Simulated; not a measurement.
## Calculated with an electronic-structure code: NiPbF5, settings compared

The input file (plane waves):

```yaml
crystal:
  lattice:
    - [2.607931, 4.478101, -0.004621]
    - [-2.639287, 4.496205, -0.006122]
    - [0.011797, -2.996988, 4.7182]
  atoms:
    - { symbol: Pb, position: [0.494702, 0.489439, 0.495389] }
    - { symbol: Ni, position: [0.011766, 0.000776, 0.996582], spin: 1.8 }
    - { symbol: F, position: [0.249205, 0.627355, 0.741487] }
    - { symbol: F, position: [0.6011, 0.906219, 0.771178] }
    - { symbol: F, position: [0.728345, 0.395551, 0.238017] }
    - { symbol: F, position: [0.102231, 0.737943, 0.233841] }
    - { symbol: F, position: [0.401477, 0.128035, 0.248301] }
kpoints:
  mp_grid: { grid: [4, 4, 4], shift: [0.0, 0.0, 0.0] }
magnetization:
  spin_polarized: true
scf:
  occupations: { method: tetrahedron }
hamiltonian:
  pseudopotentials: { kind: paw }
  xc: r2scan
  hubbard:
    projectors: all-electron-ortho-atomic
    sites: [{ species: Ni, l: d, u_eff: 1.8 }]
    double_counting: amf
total_charge: 1
basis:
  ecutwfc: 500
output:
  forces: true
  stress: true
  eigenvalues: true
```

The command:

```bash
dft run input.yaml --threads 1 --pin off --max-ram 2560MiB --backend cpu --events-out ev --progress --plain --runs-dir out
```

Origin of the cell: a cell with a point defect, so it need not be a known compound.

Output of this run (shortened):

```
SCF iter   1: F=—  HF=-21849.970033 eV  Δρ=2.69e-1  dr2=1.38e2  dr2_τ=1.76e-1  dr2_m=6.26e0  M=0.086 μB ∫|m|=0.152 μB
SCF iter   2: F=—  HF=-21819.914782 eV  Δρ=1.39e-1  dr2=4.89e1  dr2_τ=2.96e-1  dr2_m=2.07e0  M=0.901 μB ∫|m|=0.928 μB  defer=215  κ⁻¹=1.0e0(r=1)
SCF iter   3: F=—  HF=-21827.547128 eV  Δρ=2.75e-1  dr2=1.03e2  dr2_τ=5.14e-1  dr2_m=1.13e1  M=3.547 μB ∫|m|=3.550 μB  defer=228  κ⁻¹=1.1e-1(r=2)
SCF iter   4: F=—  HF=-21808.518664 eV  Δρ=8.36e-2  dr2=2.99e0  dr2_τ=2.87e-1  dr2_m=4.90e0  M=2.000 μB ∫|m|=2.014 μB  defer=234  κ⁻¹=4.6e-3(r=3)
SCF iter   5: F=—  HF=-21813.211576 eV  Δρ=5.57e-2  dr2=1.37e0  dr2_τ=2.89e-2  dr2_m=2.14e0  M=2.000 μB ∫|m|=2.017 μB  defer=283  κ⁻¹=4.7e-4(r=4)
[… 18 lines left out …]
SCF iter  24: F=—  HF=-21817.866759 eV  Δρ=3.37e-5  dr2=4.27e-7  dr2_τ=1.05e-8  dr2_m=4.18e-8  M=2.000 μB ∫|m|=2.038 μB  defer=293  κ⁻¹=1.0e-3(r=8)
SCF iter  25: F=—  HF=-21817.866775 eV  Δρ=2.53e-5  dr2=2.62e-7  dr2_τ=5.41e-9  dr2_m=2.13e-8  M=2.000 μB ∫|m|=2.038 μB  defer=293  κ⁻¹=8.6e-4(r=8)
SCF iter  26: F=—  HF=-21817.866785 eV  Δρ=1.56e-5  dr2=1.21e-7  dr2_τ=2.70e-9  dr2_m=9.73e-9  M=2.000 μB ∫|m|=2.038 μB  defer=293  κ⁻¹=8.5e-4(r=8)
SCF iter  27: F=—  HF=-21817.866789 eV  Δρ=7.66e-6  dr2=3.63e-8  dr2_τ=1.30e-9  dr2_m=5.59e-9  M=2.000 μB ∫|m|=2.038 μB  κ⁻¹=3.4e-3(r=8)
SCF iter  28: F=-21817.866790 eV  HF=-21817.866789 eV  Δρ=3.82e-6  dr2=1.28e-8  dr2_τ=4.68e-10  dr2_m=5.67e-10  M=2.000 μB ∫|m|=2.038 μB
SCF 1 converged in 28 iterations: F = -21817.866790 eV  dr2 = 1.28e-8
this state was not tested for a lower state beside it, because cold or Methfessel-Paxton smearing, or corrected tetrahedra, fill the levels in a way that the test cannot read (fill_not_monotonic; see scf.lower_state_search)
SCF converged after 28 iterations
Magnetization: 2.0000 μB (34.0000 up, 32.0000 down)
Absolute magnetization: 2.0348 μB (∫|ρ↑−ρ↓|, with the PAW one-centre terms)
Spin contamination: 0.0030 ħ² per cell (⟨S²⟩ above its minimum at these occupations)
Per-site moments (μB) at R_I (Å): [(0.003167, 0.777088), (1.757424, 0.828459), (0.015545, 0.807513), (0.028600, 0.858218), (0.020953, 0.840595), (0.036903, 0.859195), (0.016003, 0.777088)]
Free energy (F): -21817.866790 eV
Harris-Foulkes:  -21817.866789 eV  (|F-HF|=1.53e-7)
Internal energy: -21817.866790 eV  (E = F + TS)
E sigma→0 (E₀):  -21817.866790 eV
Fermi energy:    1.643226 eV
--- Per-component energies (eV) ---
  E_band       = -948.256117
  E_kinetic    = 1586.149969
  E_local      = -9936.191147  (includes V_loc(G=0)·N_el)
  E_nonlocal   = 1367.800573
  E_hartree    = 4031.808480
  E_xc         = -660.693205
  E_vxc        = -810.711624  (∫ρ·V_xc dr)
  E_hubbard    = -0.918612  (on-site DFT+U / exact-exchange correction)
  E_vhub       = -1.837252  (the Hubbard potential's part of the band-sum identity)
  E_paw        = -13110.773109  (= ΣΔE_a)
  E_vpaw       = -1276.734585  (= ΣTr[D̂ρ^β])
  E_aug_tail   = 0.005371  (compensation charges beyond the density's cutoff)
  E_vtau       = 59.646590  (kinetic-family band-sum trace: ∫τ·v_τ [+ j·A + Jᵃ·Aᵃ] dr)
  E_ewald      = -5095.563585
[… 10 lines left out …]
  atom   4  F      0.904479     0.223230    -0.363589
  atom   5  F      1.062324     0.660431    -0.332811
  atom   6  F     -0.451927     0.659057    -0.344761
  atom   7  F      1.442592    -3.293172    -2.425668
  max |Σ_I F_I| component: 1.01e-4 eV/Å
--- Stress (GPa, compression-positive) ---
       -0.743893      -1.268905      -1.875447
       -1.269061       2.056034      -0.039549
       -1.875957      -0.039506       1.989608
  P = ⅓ Tr σ = 1.1006 GPa (11.006 kbar)
Occupation matrices written to <dir>
```

The same input was run again with these changes:

1. `basis.ecutwfc` 500 → "800 eV"
2. `scf.initial_density.chi_scale` default → 0.3
3. `hamiltonian.xc` r2scan → revpbe
4. `scf.n_extra_bands` default → 1

```
 run        end  SCF iterations  P (GPa)  max force component (eV/Å)  moment (μB)  ΔE(σ→0) (meV/atom)
base  converged              28        –                       4.727         2.00                   0
   1  converged              29        –                       4.720         2.00               -5.73
   2  converged              28        –                       4.727         2.00                0.00
   3  converged              30        –                       4.760         2.00                   –
   4  converged              29        –                       4.727         2.00                0.00
```

Energies are compared only where functional, datasets, charge and starting cell are the same.

Caveats of the base run: charged cell with a uniform background, whose pressure depends on convention; forces and stress under tetrahedra may miss the slope of the energy; no spin-orbit coupling, though heavy elements are present; one start, so the magnetic state may not be the lowest.

Run 3: forces of this functional can be a tenth off on datasets made under PBE.
Run 4: the k mesh is coarse if the cell is a metal.

Time of the base run: 3 min on 1 thread of Intel(R) Xeon(R) Platinum 8488C (Sapphire Rapids) (shared host), peak memory 1 GiB, from the program's own first density.
